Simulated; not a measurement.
These are results of DFT PBE, scalar-relativistic, plane waves, PAW, and for the lanthanide a 4f-in-core norm-conserving potential, in the program, not measurements. Settings: cutoff 690 eV, Γ-centred meshes spaced at most about 0.3 Å⁻¹, and about 0.25 Å⁻¹ or finer for metals (2π included), Gaussian smearing. No spin polarisation.

These are static total energies at zero pressure.

Question: Order these relaxed structures of Sm₃O by energy, lowest first, with the energy over the lowest of them.
A. Space group P6/mmm (No. 191), hexagonal, a = 5.844 Å, c = 3.594 Å. Sm has 4 Sm at 2.92 Å, 2 O at 2.92 Å and 2 Sm at 3.59 Å; O has 6 Sm at 2.92 Å and 2 O at 3.59 Å.
B. Space group Fm-3m (No. 225), cubic, a = 7.403 Å. Around Sm on a site of symmetry -43m lie 4 O at 3.21 Å, 4 Sm at 3.21 Å and 6 Sm at 3.70 Å; around Sm on a site of symmetry m-3m lie 8 Sm at 3.21 Å and 6 O at 3.70 Å; O is surrounded by 8 Sm at 3.21 Å and 6 Sm at 3.70 Å.

Answer: A (0 meV/atom), B (179 meV/atom). Forms: A P6/mmm; B BiF3 (D0_3) type, Fm-3m. Counting Sm atoms around O (those within 1.25 times the shortest such distance or 1.15 times the sum of covalent radii, 1.27 where that leaves under three; a plus sign parts nearer from farther groups; the shortest distance is added where it exceeds 1.18 times the sum of covalent radii): A has O 6; B has O 8+6 from 3.2 Å. Both come from invented guesses. The lowest form computed isn't among them: it has space group I4/mmm (No. 139), 26.4 Å³/atom and lies 158 meV/atom below the best shown. Even the lowest of the cells shown lies +0.11 eV/atom against the elements.

In P6/mmm, Fm-3m an odd number of valence electrons (the lanthanide is held trivalent, its 4f shell in the core) allows no gap without spin; another valence of the lanthanide, a larger cell or a magnetic state could open one. Cells relaxed within their symmetry can be saddle points. Some structure types and database cells were kept out of the candidates from the start, so a known form may be missing.

The lanthanide is trivalent by construction, without f bands, f moments or other valences. The reference runs of the other elements, and any phases without the lanthanide, used 420 eV, which shifts energies against them by under 10 meV/atom. The lanthanide's reference is the lowest of its hcp, dhcp and fcc cells.
